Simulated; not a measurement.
Mg started in the widest void in cubic perovskite SrTiO3, 41 atoms, charge +2

All numbers come from an electronic-structure code (PAW, plane waves, no spin–orbit coupling) at the single k point (¼, ¼, ¼) without its symmetry partners. The atoms were relaxed with PBEsol in a fixed cell; other functionals are single points on those atoms unless said otherwise. The valence top and gap of the host come from its small cell on a dense mesh, with the band extrema sought between the mesh points, lined up by the mean potential, PBEsol gap 1.85 eV, HSE06 gap 3.37 eV. The charge correction uses an assumed dielectric constant of 300.

Relaxed structure:

```xyz
41
Lattice="7.7828 0.0000 0.0000 0.0000 7.7828 0.0000 0.0000 0.0000 7.7828" Properties=species:S:1:pos:R:3 pbc="T T T"
Sr    0.0483    0.0409    0.0185
Sr    7.7578    0.0284    3.9070
Sr    0.0573    3.9376    0.0094
Sr    7.7559    3.8826    3.9079
Sr    3.9107    0.0438    0.0187
Sr    3.8443    0.5902    3.8966
Sr    3.9245    3.9111    0.0137
Sr    3.7422    3.5418    3.9151
Ti    1.8779    2.0057    1.9207
Ti    1.8805    1.9958    5.9042
Ti    1.9641    5.8946    1.9280
Ti    1.9594    5.8860    5.8903
Ti    5.8642    2.0103    1.9304
Ti    5.8648    1.9955    5.9093
Ti    5.9287    5.8772    1.9193
Ti    5.9192    5.8780    5.9002
O     1.8678    2.0267    0.0010
O     1.8831    1.8989    3.8871
O     1.9982    5.7426    7.7808
O     2.0671    5.9465    3.8883
O     5.8214    1.6907    7.7734
O     5.7895    2.1166    3.8736
O     5.8333    6.0087    7.7763
O     5.8790    5.5502    3.8764
O     7.7508    1.7799    1.9465
O     7.7470    1.7740    5.8252
O     0.0202    5.9397    1.9386
O     0.0166    5.9304    5.8332
O     3.8573    2.0497    1.9216
O     3.8524    2.0412    5.8600
O     3.9043    5.6383    1.9920
O     3.9036    5.6219    5.7835
O     2.0537    7.7708    1.8470
O     2.0550    7.7668    5.9205
O     1.7906    3.8791    2.0218
O     1.7914    3.8724    5.7493
O     5.6703    7.7207    2.1582
O     5.6566    7.7133    5.5824
O     5.9652    3.8537    1.7029
O     5.9607    3.8479    6.0457
Mg    4.0261    5.9705    3.8935
```

Chemical potentials μ are those of reference phases of the elements at zero temperature by the same functional (the usual solids, diamond for C, grey Sn, and the molecules H2, N2, O2, F2, Cl2, Br2 and S8).

```
functional  E(defect) − E(host) − Σ nμ + q·E_VBM (eV)  monopole (eV)  alignment (eV)  formation energy at E_F = VBM (eV)  moment (μB)            wall time, shared host
    PBEsol                                      -1.79           0.03            0.08                               -1.68  0 (no spin)  41 s on NVIDIA H100 (relaxation)
     HSE06                                      -3.48           0.03            0.09                               -3.36  0 (no spin)               25 s on NVIDIA H100
```

Problem. How does the monopole term follow by hand for this cubic cell?

Solution. q²·α·e²/(4πε₀)/(2εL) with the Madelung constant α = 2.837 and e²/4πε₀ = 14.40 eV·Å: 4 × 2.837 × 14.40 / (2 × 300 × 7.783) = 0.03 eV.

HSE06 one-electron levels near the gap (the ten most localised at most), from the host's valence top, not corrected for the charge's images:

```tsv
level (eV)	spin	filling	atoms sharing it	element of the atom with most weight
-0.26	both	2.00	22.5	spread
-0.15	both	2.00	19.5	spread
-0.14	both	2.00	18.0	spread
-0.12	both	2.00	19.1	spread
```

All elements are taken at their own reference at once; growth conditions shift these energies, within the limits that competing phases set.

The ideal cubic host may itself distort, and that gain is in these energies.

One k point and a cell of this size can leave errors of several tenths of an eV in such numbers.
